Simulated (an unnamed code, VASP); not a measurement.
**CuO in VASP and in the unnamed code**

```
Cu O
1.0
     2.81729    0.00000    0.00000
    -1.40864    2.43984    0.00000
     0.00000    0.00000    2.74953
Cu O
1 1
Direct
  0.00000 0.00000 0.00000
  0.66667 0.33333 0.50000
```

Measurements of this composition are mostly on another form, of space group No. 15.

Alike in both runs: task single point; functional PBE; k mesh 11 × 11 × 10; occupations fermi-dirac, width 0.05 eV; no spin polarisation.

|  | VASP | unnamed code |
| --- | --- | --- |
| version | VASP 6.6.1 | unnamed code |
| potentials or method | VASP PAW PBE potentials, release 64 (Cu, O) | unnamed-code PAW |
| plane-wave cutoff (eV) | 520 | 420 |
| valence electrons in the cell | 17 | 25 |

```csv
,VASP,unnamed code,unnamed code less VASP
gap on the k mesh at the Fermi level (eV),none,none,-
pressure (GPa),3.2,3.1,-0.16
largest component of the traceless stress (GPa),6.44,6.44,-0.007
```

A gap of «none» marks a metal or a gap that the smearing closes. The two sets of potentials don't hold the same shells in valence.

Caveats: an odd number of electrons without spin polarisation forces a metal; a magnetic or distorted state may lie lower; the run has no spin polarisation; semilocal functionals often make such compounds metallic where correlation or magnetic order opens a gap, which also shifts bond lengths; the pressure holds a Pulay correction of +0.8 GPa for the finite cutoff (unnamed code).

How long it took:

|  | VASP | unnamed code |
| --- | --- | --- |
| wall time | not given | 4.6 s |
| run on | 1 core | 2 threads |
| processor | AMD EPYC 7R43 (Zen 3) | AMD EPYC (Zen 3) |
| launch command | `mpirun -np 1 vasp_std > vasp.out` | `dft run input.yaml --threads 2 --pin off --max-ram 5632MiB --backend cpu --events-out ev --progress --plain --runs-dir out` |

Each time is that of a single run on a host shared with other jobs, which can slow it. A run may also have computed things that aren't shown. The unnamed code was a development build.
